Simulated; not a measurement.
The calculation used DFT PBE, scalar-relativistic, plane waves, PAW. Cutoff 420 eV, Γ-centred meshes of about 0.25 Å⁻¹ or finer for metals and 0.3 Å⁻¹ for insulators (2π included), Gaussian smearing. No spin polarisation.

Relaxed structures of Cd6Te, with energies over the first row. Coordination counts Cd atoms around Te (those within 1.25 times the shortest such distance or 1.15 times the sum of covalent radii; a plus sign parts nearer from farther groups).

```json
{"#": "1", "form": "P4/mmm", "sites": "Cd 4i, 1b, 1d; Te 1a", "V (Å³/atom)": "25.9", "coordination": "Te 8", "ΔE (meV/atom)": "0"}
{"#": "2", "form": "P-31m", "sites": "Cd 6k; Te 1a", "V (Å³/atom)": "27.3", "coordination": "Te 6", "ΔE (meV/atom)": "14"}
{"#": "3", "form": "P6/mmm", "sites": "Cd 6m; Te 1b", "V (Å³/atom)": "28.1", "coordination": "Te 6", "ΔE (meV/atom)": "127"}
```

A further structure, relaxed alike:

```
CELL_PARAMETERS angstrom
5.86386 0.00000 0.00000
-2.93193 5.07825 0.00000
0.00000 0.00000 6.14109
ATOMIC_POSITIONS crystal
Cd 0.50000 0.00000 0.00000
Cd 0.00000 0.50000 0.00000
Cd 0.50000 0.50000 0.00000
Cd 0.00000 0.00000 0.00000
Cd 0.33333 0.66667 0.50000
Cd 0.66667 0.33333 0.50000
Te 0.00000 0.00000 0.50000
```

Problem. Place it among the others.

Solution. It falls between rows 2 and 3, 86 meV/atom above row 1, with space group P6/mmm (No. 191) and 26.1 Å³/atom. Counting Cd atoms around Te, this cell has Te 2+6 and row 1 has Te 8. Cd on a site of symmetry mmm has 6 Cd at 2.93 Å and 4 Cd at 3.51 Å; around Cd on a site of symmetry 6/mmm lie 6 Cd at 2.93 Å and 2 Te at 3.07 Å; Cd on a site of symmetry -6m2 is surrounded by 3 Te at 3.39 Å and 9 Cd at 3.39–3.51 Å; around Te lie 2 Cd at 3.07 Å and 6 Cd at 3.39 Å.

The k mesh leaves some 4 meV/atom of noise in the energy of each metallic cell. Spin–orbit coupling, which can matter for Te, is left out. With atoms moved at random, row 1 ended within 5 meV/atom of its own energy, in a cell of lower symmetry. Other cells relaxed within their symmetry can be saddle points.

Wall times, where recorded: PBE cell relaxation (4 runs, 7 atoms), 1.9 to 5.3 min each on one thread; PBE phonon run, 19 min on 3 threads. They ran on Intel Xeon Platinum 8175M (Skylake/Cascade Lake). Launch command of the longest: `dft run input.yaml --threads 3 --pin off --max-ram 7680MiB --backend cpu --events-out ev --progress --plain --runs-dir out`. This isn't a like-for-like benchmark. The hosts were shared with other jobs. The program was a development build.
